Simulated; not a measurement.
YP (rocksalt structure): a workflow

**The experiment.** The Crystallography Open Database holds a cell as deposited of cubic YP (space group Fm-3m), temperature not stated (1991): a = 5.652 Å, 22.57 Å³/atom.

Method: PBEsol, scalar-relativistic; no spin polarisation; PAW, 420 eV, Γ-centred 10×10×10 mesh, 0.05 eV Gaussian smearing; PAW files: the program's generated set soft_2.

The start was a prototype's sites filled with these elements; the Crystallography Open Database holds the compound in this structure.

The first cell, 2 % over the database's volume:

```
Y P
1.0
     0.00000    2.84040    2.84040
     2.84040    0.00000    2.84040
     2.84040    2.84040    0.00000
Y P
1 1
Direct
  0.50000 0.50000 0.50000
  0.00000 0.00000 0.00000
```

The first steps of the search for zero pressure:

| run | level | k-mesh | kind | V (Å³/atom) | P (GPa) | gap on the mesh (eV) |
| --- | --- | --- | --- | --- | --- | --- |
| 1 | PBEsol | 10×10×10 | fixed cell | 22.92 | -3.4 | metal |
| 2 | PBEsol | 10×10×10 | fixed cell | 22.39 | -1.6 | metal |

Question: At which volume does PBEsol reach zero pressure?

Answer: 22.00 Å³/atom, about 4.0 % under the start.

The steps that followed:

| run | level | k-mesh | kind | V (Å³/atom) | P (GPa) | E − E(final) (meV/atom) | gap on the mesh (eV) |
| --- | --- | --- | --- | --- | --- | --- | --- |
| 3 | PBEsol | 10×10×10 | fixed cell | 22.00 | 0.0 | 0.0 | metal |

Cell and atoms are those of this level's equilibrium.

The final structure (symmetry read at 0.01 Å). Symmetry: Fm-3m, No. 225, cubic system. The conventional cell has a = 5.604 Å, b = 5.604 Å, c = 5.604 Å, α = 90.00°, β = 90.00°, γ = 90.00°. Y (site symmetry m-3m) has 6 P at 2.80 Å as nearest neighbours. Around P (site symmetry m-3m) lie 6 Y at 2.80 Å. (Shells end 15 % past the nearest neighbour.)

- At the final geometry the gap, band path included, is zero (metallic).
- The equation of state gives B0 = 90 GPa and B0′ = 4.3.
- Against the elements' standard states, run alike and uncorrected, the formation energy is -1.69 eV/atom.

**What lies behind the numbers.**

Formal charges Y³⁺, P³⁻ balance and leave closed shells on every ion, yet the run finds no gap: the anions' valence bands overlap the cations' empty bands by 1.0 eV on the mesh. A better functional would shrink the overlap, but with one this large it would likely leave a semimetal or metal.

**Against experiment.** PBEsol gives 5.604 Å and 22.00 Å³/atom, −2.5 % in volume (−0.8 % in length) from the database's cell. PBEsol was built to cure PBE's overestimate of volumes, and the static lattice lacks thermal expansion. The database's entry may also be off.

Timing: 8 of the runs behind this (PBEsol single point; inputs of 2 atoms) took 1.1 to 3.5 s of wall time each (median 1.1 s), on 4 threads (processor not recorded). Launch command: `dft run input.yaml --threads 4 --pin off --max-ram 4096MiB --backend cpu --events-out ev --progress --plain --runs-dir out`. The program was a development build.
